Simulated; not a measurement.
## Pressure against volume in Hf4H3

The cell was found from a structure generator's guess, not taken from experiment.

Method: DFT PBE, scalar-relativistic, plane waves, PAW. Cutoff 420 eV, Γ-centred 8×8×8 mesh (7-atom cell), Gaussian smearing of 0.10 eV, no spin polarisation.

```cif
data_structure
_symmetry_space_group_name_H-M 'P 1'
_symmetry_Int_Tables_number 1
_cell_length_a 4.5974
_cell_length_b 4.5974
_cell_length_c 4.6896
_cell_angle_alpha 90.000
_cell_angle_beta 90.000
_cell_angle_gamma 90.000
_cell_volume 99.12
loop_
_atom_site_label
_atom_site_type_symbol
_atom_site_fract_x
_atom_site_fract_y
_atom_site_fract_z
_atom_site_occupancy
Hf1 Hf 0.25614 0.25614 0.26073 1
Hf2 Hf 0.74386 0.74386 0.26073 1
Hf3 Hf 0.74386 0.25614 0.73927 1
Hf4 Hf 0.25614 0.74386 0.73927 1
H1 H 0.00000 0.00000 0.00000 1
H2 H 0.00000 0.00000 0.50000 1
H3 H 0.50000 0.50000 0.00000 1
```

The cell was set to several volumes, with shape and atoms relaxed at each where symmetry leaves them free. Pressure is positive in compression, and energies count from the lowest row. No row has a gap on its mesh.

```
row  V (Å³/atom)  P (GPa)  ΔE (meV/atom)
  1       12.460    19.58           94.2
  2       12.885        ?              ?
  3       13.310     8.44           21.3
  4       13.735     3.93            5.1
  5       14.160    -0.01            0.0
  6       14.584    -3.44            4.7
  7       15.009    -6.42           17.8
  8       15.575    -9.80           46.7
```

Question: Find B = −V·ΔP/ΔV from rows 4 and 6 and from rows 1 and 3, and from the two its slope B′ and its value B0 at zero pressure.

Answer: Rows 4 and 6 give −(13.735 + 14.584)/2 × (-3.44 − (3.93))/(14.584 − 13.735) = 122.9 GPa at a mean pressure of 0.25 GPa. Rows 1 and 3 give −(12.460 + 13.310)/2 × (8.44 − (19.58))/(13.310 − 12.460) = 168.9 GPa at a mean pressure of 14.01 GPa. So B′ = (168.9 − 122.9)/(14.01 − (0.25)) = 3.34 and B0 = 122.9 − 3.34 × (0.25) = 122.1 GPa. A third-order Birch–Murnaghan fit to all the energies gives B0 = 122.2 GPa and B′ = 3.5.

Question: Estimate the pressure and energy of row 2.

Answer: From row 5, V0 = 14.160 × (1 + (-0.01)/122.1) = 14.159 Å³/atom. Murnaghan's form P = (B0/B′)·[(V0/V)^B′ − 1] gives (122.1/3.34) × [(14.159/12.885)^3.34 − 1] = 13.53 GPa; the computed pressure is 13.61 GPa, so the estimate is off by -0.08 GPa. The work of compression from row 3, with the mean of the two pressures, gives ΔE = 21.3 + (13.53 + 8.44)/2 × (13.310 − 12.885)/160.2 × 1000 = 50.4 meV/atom (1 eV/Å³ = 160.2 GPa); the computed value is 50.4 meV/atom.

Spin–orbit coupling, which can matter for Hf, is left out. The cell is a metal run without spin; a magnetic state may lie lower. All volumes keep the k mesh of the relaxed cell. A later test with randomly moved atoms came back to the same energy, though modes that don't fit the test's cell weren't probed.

Wall time of the runs with 7 atoms in the input, where recorded: PBE cell relaxation (2 runs), 15 to 73 s each; PBE fixed-volume relaxation (7 runs), 52 to 78 s each. They ran on one thread of AMD EPYC 9R45 (Zen 5). Launch command: `dft run input.yaml --threads 1 --pin off --max-ram 2560MiB --backend cpu --events-out ev --progress --plain --runs-dir out`. The times give a sense of scale, and aren't a controlled comparison. The hosts were shared, so the times are rough. The program was a development build.
